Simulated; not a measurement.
# Guessed and relaxed cells of Ge4MoPt

Recipe of this trial structure of Ge4MoPt: species swapped into a database cell of ZrTaTe4 (P-3m1, No. 164), with Mo on the Zr sites, Pt on the Ta sites and Ge on the Te sites. Lengths were set from tabulated atomic sizes, so they are only a guess.

start.xyz

```xyz
6
Lattice="3.3146 0.0000 0.0000 -1.6573 2.8705 0.0000 0.0000 0.0000 12.5476" Properties=species:S:1:pos:R:3 pbc="T T T"
Ge    0.0000    1.9137   11.0171
Ge    0.0000    1.9137    4.6592
Ge    1.6573    0.9568    7.8884
Ge    1.6573    0.9568    1.5304
Mo    0.0000    0.0000    6.2738
Pt    0.0000    0.0000    0.0000
```

The calculation used DFT PBE, scalar-relativistic, plane waves, PAW. Cutoff 420 eV, Gaussian smearing, Γ-centred meshes. Cell and atoms relax first on a coarse mesh, the cell is then made exact in the group found at 0.06 to 0.08 Å, and last on a converged mesh; the steps can't lower the symmetry of their start. No spin polarisation.

end.xyz

```xyz
6
Lattice="3.1803 0.0000 0.0000 -1.5902 2.7543 0.0000 0.0000 0.0000 11.7766" Properties=species:S:1:pos:R:3 pbc="T T T"
Ge    0.0000    1.8362    9.9295
Ge    0.0000    1.8362    4.0214
Ge    1.5902    0.9181    7.7552
Ge    1.5902    0.9181    1.8471
Mo    0.0000    0.0000    5.8883
Pt    0.0000    0.0000    0.0000
```

The symmetry stays P-3m1 (No. 164). The volume per atom shrinks by 13.6 %, from 19.9 to 17.2 Å³. The shortest distance goes from 2.45 Å (Ge–Pt) to 2.60 Å (Ge–Pt).

- Volume per atom: 17.19 Å³
- Density: 9.36 g/cm³
- Formation energy: 0.00 eV/atom
- Gap on the 12×12×4 mesh of the 6-atom cell: 0 eV (a metal)

Formation energies are uncorrected and refer to the elements' standard structures at the same level. The formation energy is too near zero to say whether this cell lies below the elements.

The last run used Gaussian smearing of 0.10 eV. The k mesh leaves some 4 meV/atom of noise in the energy of each metallic cell. These runs have no spin–orbit coupling, which can matter for Pt. Symmetry constrained the relaxation, so the result can be a saddle point. Another cell of the same search, in P2_1/m, lies 138 meV/atom lower, so this cell isn't the stable form at this level.

Wall time of the runs, where recorded: PBE single point (6 atoms), 20 s; PBE cell relaxation (3 runs, 6 to 12 atoms), 51 s to 6.8 min each. They ran on one thread of Intel Xeon at 2.7 GHz. Launch command: `dft run input.yaml --threads 1 --pin off --max-ram 2560MiB --backend cpu --events-out ev --progress --plain --runs-dir out`. Each time covers all that its run computed. The hosts were shared, so the times are rough. The program was a development build.
